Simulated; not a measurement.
Method: DFT PBE, scalar-relativistic, plane waves, PAW. All cells share a 420 eV cutoff and Γ-centred k meshes spaced at most about 0.3 Å⁻¹ (about 0.25 or finer for metals, 2π included). No spin polarisation.

Each guess is relaxed in cell and atoms at zero pressure, on a coarse mesh first where it starts far from rest and then on a converged one. The steps can't lower the symmetry of the start, but it can rise. Energies are static (0 K, no zero-point motion).

Two unrelaxed guesses for MgPbBr₃:

A.

Space group P6/mmm (No. 191). a = 4.668 Å, b = 4.668 Å, c = 7.862 Å, α = 90.00°, β = 90.00°, γ = 120.00°
| atom | site | symmetry | x | y | z |
| --- | --- | --- | --- | --- | --- |
| Mg | 1a | 6/mmm | 0.0000 | 0.0000 | 0.0000 |
| Pb | 1b | 6/mmm | 0.0000 | 0.0000 | 0.5000 |
| Br | 3g | mmm | 0.5000 | 0.0000 | 0.5000 |

B.

Space group Pm-3m (No. 221). a = 5.148 Å, b = 5.148 Å, c = 5.148 Å, α = 90.00°, β = 90.00°, γ = 90.00°
| atom | site | symmetry | x | y | z |
| --- | --- | --- | --- | --- | --- |
| Mg | 1b | m-3m | 0.5000 | 0.5000 | 0.5000 |
| Pb | 1a | m-3m | 0.0000 | 0.0000 | 0.0000 |
| Br | 3c | 4/mm.m | 0.0000 | 0.5000 | 0.5000 |

**Question.** Do they relax into the same structure? If not, which is lower?

**Answer.** No. B ends lower, by 0.74 eV/atom. A: P6/mmm at 29.7 Å³/atom → P6/mmm at 41.6 Å³/atom; B: Pm-3m at 27.3 Å³/atom → Pm-3m (cubic perovskite type) at 29.4 Å³/atom. Counting Br atoms around Mg and Pb (those within 1.25 times the shortest such distance or 1.15 times the sum of covalent radii; the shortest distance is added where it is long for a bond), the end of A has Mg 12 from 4.3 Å, Pb 6 from 3.3 Å and the end of B has Mg 6, Pb 12 from 3.7 Å. End of A. Conventional cell: a = 6.510 Å, c = 5.662 Å. Around Mg lie 2 Pb at 2.83 Å; Pb is surrounded by 2 Mg at 2.83 Å and 6 Br at 3.26 Å; Br has 2 Pb at 3.26 Å and 4 Br at 3.26 Å. End of B. Conventional cell: a = 5.280 Å. Mg has 6 Br at 2.64 Å; Pb is surrounded by 12 Br at 3.73 Å (long contacts); around Br lie 2 Mg at 2.64 Å, 4 Pb at 3.73 Å and 8 Br at 3.73 Å.

Ends held by symmetry can be saddle points. Spin–orbit coupling, which can matter for Pb, is left out. In Pm-3m, P6/mmm an odd number of electrons in the primitive cell allows no gap without spin; a larger cell or a magnetic state could open one.
